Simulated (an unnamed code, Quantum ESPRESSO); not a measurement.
# LiH (Fm-3m): phonons by linear response, part 4 of 5

How does LiH (Fm-3m) vibrate, and is this structure a minimum?

Quantum ESPRESSO 7.5; DFT LDA, scalar-relativistic, plane waves, PseudoDojo norm-conserving pseudopotentials.

So far. Step 12 (Modes along a direction of q (1 0 0)): The field moves one mode, from 648 to 1099 cm⁻¹; the others stay. Step 14 (A changed mass): The top of the path falls from 1104 to 825 cm⁻¹, a ratio of 0.75; a mode of that atom alone would give 0.71.

The database entry behind the starting cell differs from later determinations by our own check (the deuteride, about 0.2 % short), so it need not match the best structure at ambient conditions.

### Step 15. Cross-check with the unnamed code

A second program on the same cell, potentials, cutoff and meshes tests the implementation of the phonon response, not its convergence. Its field response is summed in its own way. Its k mesh is centred on Γ.

This step: DFT LDA, scalar-relativistic, plane waves, PseudoDojo norm-conserving pseudopotentials (unnamed code).

The input, input.yaml:

```yaml
crystal:
  lattice:
    - [-1.9546478665, 0.0, 1.9546478665]
    - [0.0, 1.9546478665, 1.9546478665]
    - [-1.9546478665, 1.9546478665, 0.0]
  atoms:
    - { symbol: Li, position: [0.0, 0.0, 0.0] }
    - { symbol: H, position: [0.5, 0.5, 0.5] }
kpoints:
  mp_grid: { grid: [12, 12, 12] }
hamiltonian:
  xc: lda
  pseudopotentials: { kind: nc, accuracy: standard }
scf:
  occupations: { method: fixed }
output:
  eigenvalues: true
basis:
  ecutwfc: 1006.821
phonons:
  method: dfpt
  dielectric: true
  rigid_motions: translations
  qmesh: [4, 4, 4]
  temperatures: { t_max: 1000, t_step: 50 }
  qpath:
    path:
      - [[0.0, 0.0, 0.0], [0.0, 0.5, 0.5], [0.0, 0.625, 0.375]]
      - [[-0.375, 0.375, 0.0], [0.0, 0.0, 0.0], [0.0, 0.5, 0.0], [-0.25, 0.5, 0.25], [0.0, 0.5, 0.5]]
    npoints: 12
```

Launch:

```sh
> dft run input.yaml --threads 4 --pin off --max-ram 8192MiB --backend cpu --events-out ev --progress --plain --runs-dir out
```

The log of the run:

```text
Warning: basis.ecutwfc = 1006.821 eV is below the records' recommended 1006.821291 eV, and the density's cutoff is lower with it unless basis.ecutrho_ratio is high enough to keep the records' density cutoff: compare with a run at a higher cutoff
Engine: dft, aarch64-unknown-linux-gnu
Pseudopotentials: kind: nc
Pseudopotential: Li, nc, valence charge 3, recommended cutoff 1006.821291 eV (normal), Li.nc.paw (PseudoDojo's, or run here from an input of PseudoDojo's; its table is named by hamiltonian.pseudopotentials.accuracy)
Pseudopotential: H, nc, valence charge 1, recommended cutoff 1006.821291 eV (normal), H.nc.paw (PseudoDojo's, or run here from an input of PseudoDojo's; its table is named by hamiltonian.pseudopotentials.accuracy)
Functional definition: SPW92
  exchange = slater_x
  correlation = pw_c
Crystal: 2 atoms, lattice volume = 14.936 Å³
Basis set: ecut = 1006.821 eV, 1067 PW (Γ), exchange–correlation on 60×60×60 points (8 copies of the dense FFT grid, shifted against one another)
Bands: 6, of which v1, the nominal top of the filled ones, is band 2 counted from 1 (1 counted from 0)
Symmetry: 48 space group operations
k-points: 163 of 1728 (irreducible under 8 space group operations, time reversal used)
Non-local potential: Li, projectors of the file, l = 0: 2, l = 1: 2
Non-local potential: H, projectors of the file, l = 0: 2, l = 1: 1
Initial density: superposition of atomic densities (chi_scale 0.1, normalization cell, long waves kept (reshape's long-wave potential 0.00 eV rms))
Initial wavefunctions: pseudopotential atomic-orbital guess
Functional: x = slater, c = lda
SCF iter   1: F=—  HF=-210.394898 eV  |F-HF|=—  |Δ(HF+E_count)|=         —  Δρ=6.35e-2  dr2=5.18e-1  ethr=3.10e-3  ⟨swp⟩=4.0  Hψ=7803  notcnv=0  defer=19
preconditioner: auto → none  [insulator: Δε(μ)=3.338 eV  Ē_g=15.038 eV  n_scr=0 (ndim 8)  ℏωp=13.6 eV  f_vac=0.000  ε∞_Penn≈1.8]
SCF iter   2: F=—  HF=-210.225265 eV  |F-HF|=—  |Δ(HF+E_count)|=   1.70e-1  Δρ=1.91e-2  dr2=5.07e-2  ethr=3.10e-3  ⟨swp⟩=1.9  Hψ=2558  notcnv=0  defer=283
SCF iter   3: F=—  HF=-210.208028 eV  |F-HF|=—  |Δ(HF+E_count)|=   1.72e-2  Δρ=1.48e-3  dr2=1.08e-4  ethr=1.27e-3  ⟨swp⟩=2.4  Hψ=1358  notcnv=0  defer=285
SCF iter   4: F=—  HF=-210.208097 eV  |F-HF|=—  |Δ(HF+E_count)|=   6.86e-5  Δρ=8.58e-5  dr2=1.06e-6  ethr=2.70e-6  ⟨swp⟩=2.1  Hψ=1422  notcnv=0  defer=312
SCF iter   5: F=—  HF=-210.208097 eV  |F-HF|=—  |Δ(HF+E_count)|=   9.98e-8  Δρ=1.65e-6  dr2=1.10e-10  ethr=2.64e-8  ⟨swp⟩=1.9  Hψ=1124  notcnv=0  defer=14
SCF iter   6: F=-210.208097 eV  HF=-210.208097 eV  |F-HF|=7.11e-13  |Δ(HF+E_count)|=  3.41e-10  Δρ=1.88e-7  dr2=1.61e-12  ethr=2.50e-12  ⟨swp⟩=7.0  Hψ=4914  notcnv=0
SCF 1 converged in 6 iterations: F = -210.208097 eV  dr2 = 1.61e-12
NSCF: frozen V_eff on 2 k-points
DFPT response loops at Γ: preconditioner auto → none (the input reference at scf.mixing.eps_inf says where Resta's filter doesn't serve); β = 0.50; Broyden in place of MSR1
── the response to a field inside a basis, on 14×14×14 k-points: an SCF that follows is theirs, and a resumed run solves both again ──
Bands: 3, of which v1, the nominal top of the filled ones, is band 2 counted from 1 (1 counted from 0)
k-points: 280 of 2744 (irreducible under 12 space group operations)
Initial density: handed on by an earlier stage of this run
Initial wavefunctions: pseudopotential atomic-orbital guess (no wavefunctions were taken with the density)
Eigensolver: Dense (280 Hₖ)
SCF iter   1: F=—  HF=-210.207992 eV  |F-HF|=—  |Δ(HF+E_count)|=         —  Δρ=6.36e-5  dr2=5.55e-8  ethr=1.00e-1
preconditioner: auto → none  [insulator: Δε(μ)=2.797 eV  Ē_g=9.309 eV  n_scr=0 (ndim 8)  ℏωp=13.6 eV  f_vac=0.000  ε∞_Penn≈3.1]
SCF iter   2: F=-210.207993 eV  HF=-210.207993 eV  |F-HF|=2.00e-8  |Δ(HF+E_count)|=   5.85e-8  Δρ=3.19e-5  dr2=1.40e-8  ethr=1.39e-9
SCF 1 converged in 2 iterations: F = -210.207993 eV  dr2 = 1.40e-8
DFPT response loops at Γ: mixed as the last ones told, above
WARN: field response: ε∞ stands inside a basis, on 14×14×14 points; the force constants stand on the 12×12×12 k-mesh, whose period is 13.91 times the interband length at k = (0.0000, -0.5000, -0.5000), direct gap 2.544 eV, under 14: take them and everything formed from them as unconverged, and compare with a denser kpoints.mp_grid
NSCF: frozen V_eff on 72 k-points
NSCF: frozen V_eff on 1872 k-points
DFPT response loops at q = (0, 0, 0.25) (fractional): mixed as the last ones told, above
NSCF: frozen V_eff on 952 k-points
DFPT response loops at q = (0, 0, -0.5) (fractional): mixed as the last ones told, above
NSCF: frozen V_eff on 1020 k-points
DFPT response loops at q = (0, 0.25, 0.25) (fractional): mixed as the last ones told, above
NSCF: frozen V_eff on 3456 k-points
DFPT response loops at q = (0, 0.25, -0.5) (fractional): mixed as the last ones told, above
NSCF: frozen V_eff on 1872 k-points
DFPT response loops at q = (0, 0.25, -0.25) (fractional): mixed as the last ones told, above
NSCF: frozen V_eff on 560 k-points
DFPT response loops at q = (0, -0.5, -0.5) (fractional): mixed as the last ones told, above
NSCF: frozen V_eff on 1020 k-points
DFPT response loops at q = (0.25, -0.5, -0.25) (fractional): mixed as the last ones told, above
SCF converged after 6 iterations
Free energy (F): -210.208097 eV
Harris-Foulkes:  -210.208097 eV  (|F-HF|=7.11e-13)
Internal energy: -210.208097 eV  (E = F + TS)
E sigma→0 (E₀):  -210.208097 eV
Fermi energy:    1.040826 eV
--- Per-component energies (eV) ---
  E_band       = -87.745524
  E_kinetic    = 155.563960
  E_local      = -133.782100  (includes V_loc(G=0)·N_el)
  E_nonlocal   = -124.715002
  E_hartree    = 42.552790
  E_xc         = -53.345598
  E_vxc        = -69.917953  (∫ρ·V_xc dr)
  E_ewald      = -96.482147
  E_smearing   = -0.000000  (= −TS)
  E_closure    = 0.000000  (closes the sum)
  Σ components = -210.208097   (vs F -210.208097, Δ=0.00e0)
--- Band table (eV; the first three rows and the last of 163) ---
  k-point 0: bands = ["-42.3543", "-4.7977", "18.1693", "19.2111", "19.2111", "19.2111"]
  k-point 1: bands = ["-42.3497", "-4.6742", "16.7629", "18.7116", "18.9123", "18.9123"]
  k-point 2: bands = ["-42.3370", "-4.3089", "13.8570", "17.7333", "18.3490", "18.3490"]
  k-point 162: bands = ["-42.2641", "1.0408", "3.5851", "11.8005", "11.8005", "15.1809"]
--- Phonons (Γ-DFPT): 2 representative perturbations + reference, on 163 of 1728 k-points (Σ response iterations 6) ---
  k mesh reduced under 8 symmetry operations, with k and −k counted as one. Each operation leaves every solved perturbation unchanged. A smaller set is not considered because the run solves the response to a homogeneous field
  ASR residual: 9.287e-5 → 0.000e0 eV/Å²; symmetrization residual: 2.752e-9 eV/Å²
  ASR residual per site (eV/Å²): 9.29e-5 6.28e-5
  Γ frequencies (cm⁻¹): 0.00 0.00 0.00 647.44 647.44 647.44
  ε∞ (high-frequency dielectric tensor):
        4.978550     0.000000     0.000000
        0.000000     4.978550     0.000000
        0.000000     0.000000     4.978550
  ε⁰ (static dielectric tensor: ions relaxed, cell fixed):
       14.365299     0.000000    -0.000000
        0.000000    14.365299     0.000000
       -0.000000     0.000000    14.365299
  ε⁰ − ε∞ (ionic part):
        9.386748     0.000000    -0.000000
        0.000000     9.386748     0.000000
       -0.000000     0.000000     9.386748
  softest optical mode at Γ: 647.44 cm⁻¹; the repairs (sum rule, projections) moved no ω² at Γ by more than (4.12 cm⁻¹)²
  Born effective charges Z* (e; rows j = field, columns β = displacement):
    site 0:
         1.02529    0.00000   -0.00000
         0.00000    1.02529   -0.00000
        -0.00000   -0.00000    1.02529
    site 1:
        -1.02529   -0.00000    0.00000
        -0.00000   -1.02529    0.00000
         0.00000    0.00000   -1.02529
  Z* charge neutrality: 1.560e-4 e pre-enforcement
  solved inside a basis spanned on kpoints, on 14×14×14 k-points, its susceptibility summed on 16×16×16: ε∞ is read to err by 2.0e-2, Z* by 7.0e-3 e (field_mesh: kpoints solves on kpoints); Z* is corrected for what the basis lacks
  optical modes at Γ without the LO–TO term, one row a degenerate level:
      ω (cm⁻¹)  modes    IR ((D/Å)²/amu)
        647.44      3            82.6632
  optical modes at Γ + LO–TO along q̂ = [1.0000, 0.0000, 0.0000]:
      ω (cm⁻¹)  modes    IR ((D/Å)²/amu)
        647.44      2            55.1088
       1099.78      1            27.5544
  optical modes at Γ + LO–TO along q̂ = [0.0000, 1.0000, 0.0000]:
      ω (cm⁻¹)  modes    IR ((D/Å)²/amu)
        647.44      2            55.1088
       1099.78      1            27.5544
  optical modes at Γ + LO–TO along q̂ = [0.0000, 0.0000, 1.0000]:
      ω (cm⁻¹)  modes    IR ((D/Å)²/amu)
        647.44      2            55.1088
       1099.78      1            27.5544
--- Phonons (arbitrary-q DFPT): 8 irreducible q on the 4×4×4 mesh ---
  q = [0.0000, 0.0000, 0.0000] (star 1, of the zone-centre solve; hermiticity 4.06e-9, symmetrization 5.74e-16): -0.00 -0.00 -0.00 647.44 647.44 647.44
  q = [0.0000, 0.0000, 0.2500] (star 8, 2 solved perturbations on 936 of 1728 k-point pairs; hermiticity 7.79e-8, symmetrization 4.80e-13): 219.08 219.08 370.30 779.83 779.83 1100.29
  q = [0.0000, 0.0000, -0.5000] (star 4, 2 solved perturbations on 476 of 1728 k-point pairs; hermiticity 9.68e-14, symmetrization 3.44e-13): 299.39 299.39 539.60 834.76 834.76 1077.34
  q = [0.0000, 0.2500, 0.2500] (star 6, 4 solved perturbations in 1608 linear systems a pass and spin channel, the states on 510 of 1728 k-point pairs; hermiticity 7.18e-8, symmetrization 3.97e-13): 259.46 259.46 364.66 767.75 767.75 1080.13
  q = [0.0000, 0.2500, -0.5000] (star 24, 4 solved perturbations in 5328 linear systems a pass and spin channel, the states on 1728 of 1728 k-point pairs; hermiticity 8.04e-8, symmetrization 2.60e-13): 318.91 352.81 462.70 843.94 898.93 1038.62
  q = [0.0000, 0.2500, -0.2500] (star 12, 4 solved perturbations in 2892 linear systems a pass and spin channel, the states on 936 of 1728 k-point pairs; hermiticity 2.96e-8, symmetrization 2.85e-13): 288.59 344.34 455.61 836.73 866.84 1054.92
  q = [0.0000, -0.5000, -0.5000] (star 3, 4 solved perturbations in 886 linear systems a pass and spin channel, the states on 280 of 1728 k-point pairs; hermiticity 9.38e-8, symmetrization 3.50e-13): 336.75 336.75 450.52 861.10 861.10 1047.53
  q = [0.2500, -0.5000, -0.2500] (star 6, 4 solved perturbations in 1544 linear systems a pass and spin channel, the states on 510 of 1728 k-point pairs; hermiticity 1.22e-7, symmetrization 3.77e-13): 373.66 402.60 402.60 913.98 959.53 959.53
  sum rule: each row above includes the acoustic sum rule's correction from the zone centre's row sums; it moved no ω² by more than (4.11 cm⁻¹)²
  mesh force constants: q→R imaginary residual 1.46e-18; ASR residual 9.287e-5 → 0.000e0 eV/Å²; symmetrization residual 8.882e-16 eV/Å²
  interpolated dispersion: 75 rows × 6 modes
  density of states and harmonic sums: on the 28×28×28 q-mesh, interpolated from the force constants of a 4×4×4 supercell (with the dipole–dipole term)
  largest difference from the sums on the solved wave vectors: F 7.07e-3 eV, S 1.13e-5 and C_V 3.87e-6 eV/K
  zero-point energy: 0.235212 eV/cell   skipped modes (ω ≤ 0): 3   left out of the sums: 2.28e-5 of the cell's modes: C_V's classical limit lies that fraction below 3 k_B per atom; for a crystal, a wire or a layer, F and S can be off by more, and a phonons.interpolated_qmesh denser along its periods is the remedy for the sampling
```

The job ended after 36 s (4 threads of Arm Neoverse V2, shared host; peak memory 1.1 GiB; 2.3 min of CPU time).

Numbers from this step:

```yaml
sum_rule_residual_before_enforcement: 9.29e-5 eV/Å²
miss_of_the_charge_sum_rule: 1.56e-4 e
estimated_error_of_the_dielectric_tensor: 0.02039
estimated_error_of_the_born_charges: 0.006970 e
mean_frequency: 632.4 cm⁻¹
debye_temperature_second_moment: 1298 K
logarithmic_mean_frequency: 555.3 cm⁻¹
highest_optical_zone_centre_mode_no_lo_to_term: 647.4 cm⁻¹
lowest_optical_zone_centre_mode: 647.4 cm⁻¹
mean_high_frequency_dielectric_constant: 4.979
largest_born_charge_in_size_third_of_the_trace: 1.025 e
mean_static_dielectric_constant: 14.37
highest_mode_moved_by_the_lo_to_term: 1100 cm⁻¹
heat_capacity_at_300_k: 13.01 J/(mol atoms K)
```

Transverse modes. Lines of the infrared spectrum (strongest = 100):

```tsv
position (cm⁻¹)	label	IR intensity ((D/Å)²/amu), degenerate modes summed, relative
647	T1u	100
```

The log warns that the force constants on this k mesh are to be taken as unconverged.

### Step 16. The two compared: QE PseudoDojo and the unnamed code, PseudoDojo

Worked out from the results:

```yaml
root_mean_square_difference: 0.04 cm⁻¹
largest_difference: 0.06 cm⁻¹
root_mean_square_difference_on_the_path: 0.1 cm⁻¹
largest_difference_on_the_path: 1 cm⁻¹
```

The two runs side by side. Further quantities:

```tsv
quantity	QE PseudoDojo	unnamed code, PseudoDojo
mean ε∞	5.01	4.979
largest Born charge in size (e; the first before, the second after the charge sum rule)	1.028	1.025
```

The interpolated bands of the two lie on top of each other.

At the solved wavevectors the largest difference (acoustic modes at Γ apart) is 0.005 % of the highest mode.

(Part 4 of 5 ends here.)

[Host names and launcher messages were left out of these logs when they were recorded.]

[Logs are printed without paths, hosts, clocks, repeated set-up lines and the standing remarks that a program may print on its own settings, such as how far it seeks lower states.]

[Hosts, paths, dates, database ids (printed as entryN), source tags and the programs' standing remarks are cut or masked in the printed files.]
